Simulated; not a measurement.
The cell is a free-standing Janus 1T monolayer of SrBrI; cell and atoms were relaxed with r2SCAN. In-plane lattice: a = 4.681 Å, b = 4.681 Å, γ = 120.0°; thickness between the outer nuclei 3.36 Å. Around Sr lie 3 Br at 3.09 Å and 3 I at 3.28 Å; around Br lie 3 Sr at 3.09 Å; around I lie 3 Sr at 3.28 Å.

```
Sr Br I
1.0
     4.68124    0.00000    0.00000
    -2.34062    4.05407    0.00000
     0.00000    0.00000   31.40032
Sr Br I
1 1 1
Direct
  0.00000 0.00000 0.29058
  0.33333 0.66667 0.33809
  0.66667 0.33333 0.23120
```
Periodic in the plane only; c spans the vacuum.

3 runs of a plane-wave code on this cell differ in the functional (and in the settings that go with it). Levels are in eV from each run's valence top; v1 is the last filled band, c1 the first empty one.

Run A, mean stress 0.0 N/m (compression positive):
```tsv
point	v4	v3	v2	v1	c1	c2
Γ	-1.43	-0.37	0.00	0.00	5.20	5.91
M	-1.41	-0.88	-0.42	-0.33	5.04	6.82
K	-1.41	-0.79	-0.72	-0.45	6.11	6.19
```

Run B, mean stress -1.3 N/m (compression positive):
```tsv
point	v4	v3	v2	v1	c1	c2
Γ	-1.37	-0.37	0.00	0.00	4.21	5.19
M	-1.34	-0.87	-0.43	-0.34	4.34	6.01
K	-1.37	-0.79	-0.73	-0.46	5.40	5.44
```

Run C, mean stress +0.2 N/m (compression positive):
```tsv
point	v4	v3	v2	v1	c1	c2
Γ	-1.36	-0.36	0.00	0.00	4.49	5.36
M	-1.34	-0.85	-0.42	-0.33	4.53	6.19
K	-1.35	-0.77	-0.70	-0.45	5.58	5.61
```

**Question.** Match the runs to LDA, PBE, r2SCAN.

**Answer.** A is r2SCAN, B is LDA, C is PBE. In order of the gap: LDA 4.21, PBE 4.49, r2SCAN 5.04 eV.

The calculation is spin-unpolarised, and the structure need not be a phase that has been made.

No spin-orbit coupling is included; it can move band edges with weight on the heavy atoms by tenths of an eV.

Wall times with 3 atoms in the input: LDA single point, 7.9 s; PBE band structure, 11 s; r2SCAN single point, 19 s; PBE relaxation, 29 s; r2SCAN relaxation, 60 s. They ran on 4 threads of AMD EPYC (Zen 3). Launch command: `dft run input.yaml --threads 4 --pin off --max-ram 5529MiB --backend cpu --events-out ev --progress --plain --runs-dir out`. Each time covers all that its run computed. The hosts were shared with other jobs. The program was a development build.
